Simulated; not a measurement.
ZrS2 (P-6m2)

All numbers below come from DFT PBE, scalar-relativistic, plane waves, PAW.

Cutoff 420 eV; k points 12×12×14 on the computed 3-atom cell (Γ-centred); Gaussian smearing, width 0.10 eV; no spin polarisation.

The structure is relaxed at this level of theory with its symmetry kept, and needn't be the ground state of this composition.

```cif
data_structure
_symmetry_space_group_name_H-M 'P-6m2'
_symmetry_Int_Tables_number 187
_cell_length_a 4.2756
_cell_length_b 4.2756
_cell_length_c 3.6050
_cell_angle_alpha 90.000
_cell_angle_beta 90.000
_cell_angle_gamma 120.000
_cell_volume 57.07
loop_
_atom_site_label
_atom_site_type_symbol
_atom_site_symmetry_multiplicity
_atom_site_Wyckoff_symbol
_atom_site_fract_x
_atom_site_fract_y
_atom_site_fract_z
_atom_site_occupancy
Zr1 Zr 1 f 0.66667 0.33333 0.50000 1
S1 S 1 d 0.33333 0.66667 0.50000 1
S2 S 1 a 0.00000 0.00000 0.00000 1
```

Formation energy from the elements' standard states (uncorrected)?

-1.016 eV/atom.

Kohn–Sham band gap?

none (metal).

Density of states at the Fermi level?

0.0 states/eV per cell.

Orbital (Löwdin) character within 0.5 eV of the Fermi level?

S 3p 57 %, Zr 4d 35 %.

Bader charge by site (e)?

Zr (1 in the cell) 1.90, S (1 in the cell) -0.96, S (1 in the cell) -0.94.

Another cell of ZrS2 relaxed alike, in P-6m2, lies 0.36 eV/atom lower, so this cell isn't the stable form at this level.

The cell was found from a structure generator's guess, not taken from experiment. Löwdin shares on free-atom orbitals overweight diffuse shells.

Wall times with 3 atoms in the input, where recorded: PBE cell relaxation (2 runs), 20 to 23 s each; PBE single point, 36 s. They ran on one thread of AMD EPYC 9R14 (Zen 4). Launch command: `dft run input.yaml --threads 1 --pin off --max-ram 2560MiB --backend cpu --events-out ev --progress --plain --runs-dir out`. Each time covers all that its run computed. The hosts were shared, so the times are rough. The program was a development build.
